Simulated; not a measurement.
# Two states of NiO

```
CELL_PARAMETERS angstrom
4.25930 2.12965 2.12965
2.12965 4.25930 2.12965
2.12965 2.12965 4.25930
ATOMIC_POSITIONS crystal
Ni 0.00000 0.00000 0.00000
Ni 0.50000 0.50000 0.50000
O 0.25000 0.25000 0.25000
O 0.75000 0.75000 0.75000
```

The numbers come from plane-wave PAW DFT: r2SCAN, 500 eV, 7×7×7 Γ-centred k points, fermi-dirac occupations (width 0.1 eV). Nothing was relaxed.

State A: Ni1 up, Ni2 up (collinear spin). State B: Ni1 up, Ni2 down (collinear spin).

**Question.** Compare the two self-consistent states.

**Answer.** State B is lower by 71.6 meV an atom at zero smearing.

```
state  free energy (meV/atom)  largest moment in a small sphere (μB)  net moment (μB/cell)  gap on mesh (eV)  pressure (GPa)  largest force (eV/Å)
    A                    71.6                                   1.68                  4.00              0.98            -9.6                  0.00
    B                     0.0                                   1.60                  0.00              2.46           -12.9                  0.00
```

Origin: a known structure type with other elements, at an estimated volume, so it need not be a known compound. Caveats: atoms or cell far from equilibrium; gaps of Fe, Co and Ni magnets come out low on these datasets; an odd or shifted mesh can miss the band edges, so this level's true gap may be smaller.

Of two timed runs behind this (inputs of 4 atoms), the shorter took 57 s of wall time and the longer 62 s, on one thread (processor not recorded). The program was a development build.
